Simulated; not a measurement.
The calculation used DFT PBE, scalar-relativistic, plane waves, PAW. Settings of the last relaxation (8-atom cell): 420 eV, 4×4×4 k points, Gaussian smearing of 0.02 eV, no spin polarisation.

Energies over the elements count from the elements' standard structures at the same level, with no fitted energy shifts.

Task: Propose a candidate for a cubic semiconductor made of Mg, Te and Zn, with a gap near 1.8 eV, a formation energy near −0.77 eV/atom and a density near 4.05 g/cm³, in a cell of 8 atoms.

Result: Mg3ZnTe4, space group P-43m (No. 215). Mg has 4 Te at 2.81 Å; Zn has 4 Te at 2.70 Å; around Te lie 1 Zn at 2.70 Å and 3 Mg at 2.81 Å.

```yaml
crystal:
  lattice:
    - [6.42900, 0.00000, 0.00000]
    - [0.00000, 6.42900, 0.00000]
    - [0.00000, 0.00000, 6.42900]
  atoms:
    - { symbol: Mg, position: [0.50000, 0.00000, 0.00000] }
    - { symbol: Mg, position: [0.00000, 0.00000, 0.50000] }
    - { symbol: Mg, position: [0.00000, 0.50000, 0.00000] }
    - { symbol: Zn, position: [0.50000, 0.50000, 0.50000] }
    - { symbol: Te, position: [0.25727, 0.74273, 0.25727] }
    - { symbol: Te, position: [0.25727, 0.25727, 0.74273] }
    - { symbol: Te, position: [0.74273, 0.74273, 0.74273] }
    - { symbol: Te, position: [0.74273, 0.25727, 0.25727] }
```

The volume per atom is 33.22 Å³, the density is 4.05 g/cm³ and the formation energy is −0.767 eV/atom. The gap on the 4×4×4 mesh of the 8-atom cell is 1.81 eV.

It was reached by relaxing an invented guess, and it needn't be the stable form of this composition. The answer needn't be unique; the calculation gave this one.

Spin–orbit coupling, which can matter for Te, is left out. Kohn–Sham gaps at this level usually fall short of measured ones. The missing spin–orbit coupling can work the other way here. The reference form of Te is held partly by dispersion forces, which this level lacks. A structure relaxed within its symmetry needn't be a true minimum.

Wall time of the runs with 8 atoms in the input, where recorded: PBE single point, 9.8 s; PBE cell relaxation (2 runs), 59 to 66 s each. They ran on one thread of Arm Neoverse V2. Launch command: `dft run input.yaml --threads 1 --pin off --max-ram 2560MiB --backend cpu --events-out ev --progress --plain --runs-dir out`. The times give a sense of scale, and aren't a controlled comparison. The hosts were shared, so the times are rough. The program was a development build.
